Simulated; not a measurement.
Polymorphs of SrLu4Ir3

Computed with DFT PBE, scalar-relativistic, plane waves, PAW. All cells share a 420 eV cutoff and Γ-centred k meshes spaced at most about 0.3 Å⁻¹ (about 0.25 or finer for metals, 2π included). No spin polarisation.

The zero of energy is the elements' standard structures at the same level; no fitted shifts are applied.

These are static total energies at zero pressure. Only the structures computed here compete, so a lower one can exist. Spin–orbit coupling, which can matter for Ir, is left out.

Invented guesses were relaxed alike, and ends that match in structure were merged. ΔE counts from the first row. Coordination counts all near atoms (those within 1.25 times the shortest distance at each site; a plus sign parts nearer from farther groups; a slash parts the counts of unlike sites).

```json
{"#": "1", "reached from": "KCu4Se3 type (P4/mmm)", "type and space group": "P4/mmm (No. 123)", "atoms": "8", "Å³/atom": "24.8", "coordination": "Sr 16, Lu 4+5, Ir 5/8", "ΔE (meV/atom)": "0", "gap on mesh (eV)": "0.00"}
{"#": "2", "reached from": "Tl4Br3Cl type (P4/mmm)", "type and space group": "P4/mmm (No. 123)", "atoms": "8", "Å³/atom": "23.8", "coordination": "Sr 4+8, Lu 4+5/8+6, Ir 8+5/8+6", "ΔE (meV/atom)": "36", "gap on mesh (eV)": "0.00"}
{"#": "3", "reached from": "Fe4Te3Se type (P4mm)", "type and space group": "P4mm (No. 99)", "atoms": "8", "Å³/atom": "26.2", "coordination": "Sr 12, Lu 4+5/6+5, Ir 4+1/8+4/8+5", "ΔE (meV/atom)": "122", "gap on mesh (eV)": "0.00"}
```

The lowest: Space group P4/mmm (No. 123), tetragonal, a = 4.615 Å, c = 9.317 Å. Sr is surrounded by 8 Ir at 3.52 Å and 8 Lu at 3.74 Å; Lu is surrounded by 4 Ir at 2.83–2.87 Å, 5 Lu at 3.26–3.42 Å and 2 Sr at 3.74 Å; Ir on a site of symmetry 4/mmm has 8 Lu at 2.87 Å; around Ir on a site of symmetry 4mm lie 1 Ir at 2.62 Å, 4 Lu at 2.83 Å and 4 Sr at 3.52 Å. Its energy over the elements is −0.67 eV/atom. A negative formation energy is needed for stability but isn't enough: competing phases decide. An observed structure of this formula, if there is one, may be missing.

Space group P4/mmm (No. 123). a = 4.615 Å, b = 4.615 Å, c = 9.317 Å, α = 90.00°, β = 90.00°, γ = 90.00°
```tsv
atom	site	symmetry	x	y	z
Sr	1d	4/mmm	0.5000	0.5000	0.5000
Lu	4i	2mm.	0.0000	0.5000	0.1835
Ir	1c	4/mmm	0.5000	0.5000	0.0000
Ir	2g	4mm	0.0000	0.0000	0.3592
```

The second: Space group P4/mmm (No. 123), tetragonal, a = 3.390 Å, c = 16.536 Å. Around Sr lie 4 Sr at 3.39 Å and 8 Lu at 4.07 Å; around Lu on its first site lie 4 Ir at 2.85 Å, 5 Lu at 3.30–3.39 Å and 4 Sr at 4.07 Å; around Lu on its second site lie 8 Ir at 2.93–2.97 Å and 6 Lu at 3.30–3.39 Å; Ir on a site of symmetry 4mm is surrounded by 8 Lu at 2.85–2.97 Å and 5 Ir at 3.39–3.43 Å; 1 more site not described. Counting all near atoms, the first has Sr 16, Lu 4+5, Ir 5/8 and the second has Sr 4+8, Lu 4+5/8+6, Ir 8+5/8+6. Cells relaxed within their symmetry can be saddle points.

```yaml
crystal:
  lattice:
    - [3.38978, 0.00000, 0.00000]
    - [0.00000, 3.38978, 0.00000]
    - [0.00000, 0.00000, 16.53645]
  atoms:
    - { symbol: Sr, position: [0.50000, 0.50000, 0.00000] }
    - { symbol: Lu, position: [0.00000, 0.00000, 0.80110] }
    - { symbol: Lu, position: [0.00000, 0.00000, 0.19890] }
    - { symbol: Lu, position: [0.00000, 0.00000, 0.39834] }
    - { symbol: Lu, position: [0.00000, 0.00000, 0.60166] }
    - { symbol: Ir, position: [0.50000, 0.50000, 0.29268] }
    - { symbol: Ir, position: [0.50000, 0.50000, 0.50000] }
    - { symbol: Ir, position: [0.50000, 0.50000, 0.70732] }
```

Some types were kept out of the candidates beforehand, so the set may lack a known form.
